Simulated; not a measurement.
All numbers below come from DFT PBE, scalar-relativistic, plane waves, PAW, and for the lanthanide a 4f-in-core norm-conserving potential. All cells share a 660 eV cutoff and Γ-centred k meshes spaced at most about 0.3 Å⁻¹ (about 0.25 or finer for metals, 2π included). No spin polarisation.

Each guess is relaxed in cell and atoms at zero pressure, on a coarse mesh first where it starts far from rest and then on a converged one. The steps can't lower the symmetry of the start, but it can rise. Energies are static (0 K, no zero-point motion).

Two unrelaxed guesses for Pr2SbSe2:

A.

```yaml
crystal:
  lattice:
    - [0.00000, 3.47051, 6.41945]
    - [3.46178, 0.00000, 6.41945]
    - [3.46178, 3.47051, 0.00000]
  atoms:
    - { symbol: Pr, position: [0.25000, 0.25000, 0.25000] }
    - { symbol: Pr, position: [0.75000, 0.75000, 0.75000] }
    - { symbol: Sb, position: [0.00000, 0.00000, 0.00000] }
    - { symbol: Se, position: [0.61054, 0.61054, 0.38946] }
    - { symbol: Se, position: [0.38946, 0.38946, 0.61054] }
```

B.

```yaml
crystal:
  lattice:
    - [4.54875, 0.00000, 0.00000]
    - [0.00000, 4.54875, 0.00000]
    - [0.00000, 0.00000, 7.25748]
  atoms:
    - { symbol: Pr, position: [0.50000, 0.50000, 0.00000] }
    - { symbol: Pr, position: [0.00000, 0.00000, 0.50000] }
    - { symbol: Sb, position: [0.50000, 0.50000, 0.50000] }
    - { symbol: Se, position: [0.00000, 0.50000, 0.00000] }
    - { symbol: Se, position: [0.50000, 0.00000, 0.00000] }
```

Question: Which guess leads to the lower structure, and by how much?

Answer: A ends lower, by 0.65 eV/atom. A: Fmmm at 30.8 Å³/atom → I4/mmm at 29.7 Å³/atom; B: P4/mmm at 30.0 Å³/atom → P4/mmm at 36.5 Å³/atom. Counting Sb or Se atoms around Pr (for each partner element, those within 1.25 times its shortest distance or 1.15 times the sum of covalent radii, where it is the nearest in units of that sum or under 1.3; a plus sign parts groups by distance over the sum of covalent radii; a slash parts the counts of unlike sites), the end of A has Pr 4+4 and the end of B has Pr 6/12. End of A. Conventional cell: a = 5.669 Å, c = 9.256 Å. Pr has 4 Se at 2.95 Å and 4 Sb at 3.66 Å; Sb has 2 Se at 3.11 Å and 8 Pr at 3.66 Å; Se is surrounded by 4 Pr at 2.95 Å, 1 Se at 3.03 Å and 1 Sb at 3.11 Å. End of B. Conventional cell: a = 5.533 Å, c = 5.956 Å. Pr on its first site is surrounded by 4 Se at 2.77 Å and 2 Sb at 2.98 Å; Sb has 2 Pr at 2.98 Å and 4 Pr at 3.91 Å; around Se lie 2 Pr at 2.77 Å, 4 Se at 3.91 Å, 4 Pr at 4.06 Å and 4 Sb at 4.06 Å; 1 more site not described.

Ends held by symmetry can be saddle points. Neither end is the lowest form computed: that has space group P-3m1 (No. 164) and lies 84 meV/atom below the better end. Spin–orbit coupling, which can matter for Sb, is left out. In I4/mmm, P4/mmm an odd number of valence electrons (the lanthanide is held trivalent, its 4f shell in the core) allows no gap without spin; another valence of the lanthanide, a larger cell or a magnetic state could open one. Some candidate types were left out of the draw beforehand, so a known form may be missing.

The lanthanide is trivalent by construction, without f bands, f moments or other valences.
